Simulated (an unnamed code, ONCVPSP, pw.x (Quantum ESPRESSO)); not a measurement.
## tin (Sn): does the ONCV potential hold in the solid?

- Element: Sn (Z = 50)
- Generator: ONCVPSP 4.0.1.1 (patched build)
- Type: optimised norm-conserving Vanderbilt (ONCV)
- Functional: PBEsol
- Relativity: scalar-relativistic
- Frozen core: [Kr] 4d10
- Valence charge: 4
- Reference configuration: 5s2 5p2
- Partial waves: 5s: rc 2.20 bohr, ncon 3, nbas 6, qcut 3.1 1/bohr, 2 projectors, debl 1.4 Ha; 5p: rc 3.30 bohr, ncon 4, nbas 7, qcut 3.4 1/bohr, 2 projectors, debl 3.3 Ha; d scattering state at 0.2 Ha: rc 2.25 bohr, ncon 4, nbas 8, qcut 4.6 1/bohr, 1 projector
- Local potential: polynomial inside 2.15 bohr (lpopt 5, dvloc0 0 Ha)
- Core correction: none

Crystal test: diamond Sn in pw.x 7.5, no spin, 8³ k-points, Fermi–Dirac smearing 0.01 Ry, cutoffs 45/180 Ry. The reference is all-electron LAPW (unnamed code) with the same functional, mesh and smearing; V0 and B0 come from Birch–Murnaghan fits to the pressures at five volumes. Errors are pseudo minus all-electron; Δ is the rms difference of the E(V) curves that follow from these fits, minima aligned, over ±6 % about the mean V0. Mesh and smearing are coarse, so the numbers serve the comparison and aren't converged zero-temperature values; the lattice is a test structure that the element need not adopt.

All-electron: a0 = 6.545 Å (V0 = 35.05 Å³/atom), B0 = 40.9 GPa.

How far does the potential miss the all-electron equation of state?

mean pressure error (GPa): -0.14; a0 (Å): 6.538; a0 error (%): -0.11; B0 error (%): -0.5; Δ (meV/atom): 1.1. The largest radius (3.30 bohr) exceeds half the bond length (2.68 bohr), so the spheres overlap, which is one possible source of error among others.

```csv
V (Å³/atom),P all-electron (GPa),P pseudo (GPa)
33.305,2.36,2.17
34.182,1.09,0.93
35.058,-0.01,-0.15
35.934,-0.96,-1.08
36.811,-1.78,-1.88
```

At the middle volume, how do free energy and pressure move when the wave cutoff is lowered (ecutrho kept at four times it)?

```json
{"cutoff (Ry)": "20", "shift of F (meV/atom)": "+31.3", "shift of P (GPa)": "-0.25"}
{"cutoff (Ry)": "27", "shift of F (meV/atom)": "+19.7", "shift of P (GPa)": "-0.02"}
{"cutoff (Ry)": "36", "shift of F (meV/atom)": "+4.2", "shift of P (GPa)": "-0.15"}
```

The run at the middle volume (29 k-points, 7 iterations) took about 9.7 s on one core of a shared host (Neoverse-V2, 96 threads, 742 GiB, load 69).
